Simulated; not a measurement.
# Two states of Cr2O

```yaml
crystal:
  lattice:
    - [4.66677, -0.03084, 0.03634]
    - [-0.03084, 4.70898, 0.06223]
    - [0.02410, 0.04127, 3.08426]
  atoms:
    - { symbol: Cr, position: [0.26880, 0.28192, 0.03499] }
    - { symbol: Cr, position: [0.15644, 0.82049, 0.54002] }
    - { symbol: Cr, position: [0.70778, 0.72522, 0.98308] }
    - { symbol: Cr, position: [0.78803, 0.20272, 0.50349] }
    - { symbol: O, position: [0.00849, 0.99932, 0.02391] }
    - { symbol: O, position: [0.48479, 0.46498, 0.45544] }
```

Single point with r2SCAN. Cutoff 500 eV, PAW datasets, 4×4×6 (shifted by 0.5, 0, 0.5 steps) k mesh, fermi-dirac filling (width 0.1 eV).

State A: Cr1 up, Cr2 down, Cr3 up, Cr4 down (collinear spin). State B: Cr1 up, Cr2 up, Cr3 up, Cr4 up (collinear spin).

Q: Compare the two self-consistent states.

A: State A is lower by 323.9 meV an atom at zero smearing; in free energy at this smearing B lies +320.4 meV an atom from A.

| state | free energy (meV/atom) | largest moment in a small sphere (μB) | net moment (μB/cell) | gap on mesh (eV) | pressure (GPa) | largest force (eV/Å) |
| --- | --- | --- | --- | --- | --- | --- |
| A | 0.0 | 2.62 | 0.00 | metal | 17.1 | 3.80 |
| B | 320.4 | 2.33 | 10.09 | metal | 9.0 | 3.27 |

Origin: a cell with some sites substituted, so it need not be a known compound. Caveats: semilocal functionals often miss the gap of such magnets; the k mesh is coarse if the cell is a metal; atoms or cell far from equilibrium.

Cost: two timed runs behind this (inputs of 6 atoms) needed 2.9 min of wall time each, on one thread (processor not recorded). The program was a development build.
